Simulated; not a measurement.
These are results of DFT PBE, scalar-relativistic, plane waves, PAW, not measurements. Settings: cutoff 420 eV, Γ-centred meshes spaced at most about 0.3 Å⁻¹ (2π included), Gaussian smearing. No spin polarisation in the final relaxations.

Temperature and zero-point effects are left out.

Compare these two cells of BeZn2O3, each relaxed at this level.

A.

Space group P3m1 (No. 156). a = 3.068 Å, b = 3.068 Å, c = 7.713 Å, α = 90.00°, β = 90.00°, γ = 120.00°
| atom | site | symmetry | x | y | z |
| --- | --- | --- | --- | --- | --- |
| Be | 1a | 3m. | 0.0000 | 0.0000 | 0.3418 |
| Zn | 1b | 3m. | 0.3333 | 0.6667 | 0.0196 |
| Zn | 1c | 3m. | 0.6667 | 0.3333 | 0.6561 |
| O | 1c | 3m. | 0.6667 | 0.3333 | 0.9092 |
| O | 1a | 3m. | 0.0000 | 0.0000 | 0.5479 |
| O | 1b | 3m. | 0.3333 | 0.6667 | 0.2754 |

B.

Space group I-4m2 (No. 119). a = 3.021 Å, b = 3.021 Å, c = 13.549 Å, α = 90.00°, β = 90.00°, γ = 90.00°
```csv
atom,site,symmetry,x,y,z
Be,2a,-4m2,0.0000,0.0000,0.0000
Zn,4e,2mm.,0.5000,0.5000,0.1562
O,4f,2mm.,0.5000,0.0000,0.0619
O,2c,-4m2,0.0000,0.5000,0.2500
```

Question: Which would you expect to be lower, and how large is the difference?

Answer: B is lower, by 47 meV/atom. A has Be and Zn ordered on zinc blende sites, space group P3m1 (No. 156), 10.5 Å³/atom and a gap of 1.50 eV on its mesh; B has Be and Zn ordered on zinc blende sites, space group I-4m2 (No. 119), 10.3 Å³/atom and a gap of 1.56 eV. Counting O atoms around Be and Zn (those within 1.25 times the shortest such distance or 1.15 times the sum of covalent radii, 1.27 where that leaves under three; a plus sign parts nearer from farther groups), A has Be 1+3, Zn 4 and B has Be 4, Zn 4. Both come from invented guesses.

Kohn–Sham gaps at this level usually fall short of measured ones. Cells relaxed within their symmetry can be saddle points.

Cost: of two of the runs behind this (PBE cell relaxation; inputs of 6 atoms), the shorter needed 2.4 min of wall time and the longer 4.6 min, on one thread of Intel Xeon at 2.5 GHz (Skylake/Cascade Lake). Launch command: `dft run input.yaml --threads 1 --pin off --max-ram 2560MiB --backend cpu --events-out ev --progress --plain --runs-dir out`. The hosts were shared, so the times are rough. The program was a development build.
